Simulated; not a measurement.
All numbers below come from DFT PBE, scalar-relativistic, plane waves, PAW. Settings: cutoff 420 eV, Γ-centred meshes spaced at most about 0.3 Å⁻¹, and about 0.25 Å⁻¹ or finer for metals (2π included), Gaussian smearing. No spin polarisation.

Each guess is relaxed in cell and atoms at zero pressure, on a coarse mesh first where it starts far from rest and then on a converged one. The steps can't lower the symmetry of the start, but it can rise. Energies are static (0 K, no zero-point motion).

Two unrelaxed guesses for Ca4AlO:

A.

```
CELL_PARAMETERS angstrom
-3.44374 3.44374 2.69679
3.44374 -3.44374 2.69679
3.44374 3.44374 -2.69679
ATOMIC_POSITIONS crystal
Ca 0.40414 0.90414 0.80827
Ca 0.09586 0.59586 0.19173
Ca 0.59586 0.40414 0.50000
Ca 0.90414 0.09586 0.50000
Al 0.50000 0.50000 0.00000
O 0.00000 0.00000 0.00000
```

B.

```
CELL_PARAMETERS angstrom
3.95212 0.00000 0.00000
0.00000 3.95212 0.00000
0.00000 0.00000 6.85386
ATOMIC_POSITIONS crystal
Ca 0.00000 0.00000 0.71859
Ca 0.00000 0.00000 0.28141
Ca 0.50000 0.00000 0.00000
Ca 0.00000 0.50000 0.00000
Al 0.50000 0.50000 0.50000
O 0.00000 0.00000 0.00000
```

Question: Do they relax into the same structure? If not, which is lower?

Answer: No. B ends lower, by 232 meV/atom. A: I422 at 21.3 Å³/atom → I422 at 27.6 Å³/atom; B: P4/mmm at 17.8 Å³/atom → P4/mmm at 30.6 Å³/atom. Counting Al or Ca atoms around O (for each partner element, those within 1.25 times its shortest distance or 1.15 times the sum of covalent radii, where it is the nearest in units of that sum or under 1.3; the shortest distance is added where it exceeds 1.18 times the sum of covalent radii), the end of A has O 8 from 3.0 Å and the end of B has O 4. End of A. Conventional cell: a = 6.953 Å, c = 6.846 Å. Around Ca lie 2 Al at 3.05 Å, 2 O at 3.05 Å and 7 Ca at 3.57–3.78 Å; around Al lie 8 Ca at 3.05 Å and 2 O at 3.42 Å; around O lie 8 Ca at 3.05 Å and 2 Al at 3.42 Å. End of B. Conventional cell: a = 4.457 Å, c = 9.251 Å. Ca on a site of symmetry 4mm is surrounded by 1 O at 2.98 Å, 1 Ca at 3.30 Å, 4 Al at 3.56 Å and 4 Ca at 3.72 Å; Al has 8 Ca at 3.56 Å; O has 4 Ca at 2.23 Å and 2 Ca at 2.98 Å; 1 more site not described.

Ends held by symmetry can be saddle points. A magnetic state wasn't ruled out in cells without spin, among them P4/mmm, I422.
